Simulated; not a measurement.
# C started on a N site in wurtzite GaN, 96 atoms, charge +1

All numbers come from an electronic-structure code (PAW, plane waves, no spin–orbit coupling) at the single k point (¼, ¼, ¼) without its symmetry partners. The atoms were relaxed with PBEsol in a fixed cell; other functionals are single points on those atoms unless said otherwise. The valence top and gap of the host come from its small cell on a dense mesh, with the band extrema sought between the mesh points, lined up by the mean potential, PBEsol gap 1.87 eV, r²SCAN gap 2.35 eV. The charge correction uses an assumed dielectric constant of 9.5.

Cell: a = 9.548 Å, b = 11.025 Å, c = 10.371 Å, α = 90.00°, β = 90.00°, γ = 90.00°.

Nearest atoms after relaxation, from the placed atom (for vacancies from the middle of the vacant sites): Ga at 1.94 Å, Ga at 1.94 Å, Ga at 1.97 Å, Ga at 2.00 Å, N at 3.15 Å, N at 3.17 Å, N at 3.18 Å, N at 3.19 Å.

Chemical potentials μ are those of reference phases of the elements at zero temperature by the same functional (the usual solids, diamond for C, grey Sn, and the molecules H2, N2, O2, F2, Cl2, Br2 and S8).

```
functional  E(defect) − E(host) − Σ nμ + q·E_VBM (eV)  monopole (eV)  alignment (eV)  formation energy at E_F = VBM (eV)  moment (μB)            wall time, shared host
    PBEsol                                       3.82           0.21           -0.09                                3.94  0 (no spin)  30 s on NVIDIA H100 (relaxation)
```

(1) Estimate the formation energy and moment that r²SCAN gives on these atoms.

r²SCAN one-electron levels near the gap (the ten most localised at most), from the host's valence top, not corrected for the charge's images:

```csv
level (eV),spin,filling,atoms sharing it,element of the atom with most weight
-0.26,both,2.00,42.2,spread
-0.19,both,2.00,12.2,C
-0.04,both,1.99,25.6,C
0.08,both,0.01,22.7,C
```

The charge may sit partly in a band of the host, at the cell's one k point and not at the band edge; then the formation energy is too high and the charge correction doesn't apply as it stands.

The runs had no spin polarisation though PBEsol leaves holes or close levels at the Fermi level; a state of higher spin may be lower.

All elements are taken at their own reference at once; growth conditions shift these energies, within the limits that competing phases set.

One k point and a cell of this size can leave errors of several tenths of an eV in such numbers.

Results:

(1) 3.97 eV at E_F = VBM (3.84 eV before the monopole term 0.21 eV and the alignment -0.08 eV), moment 0 (no spin).
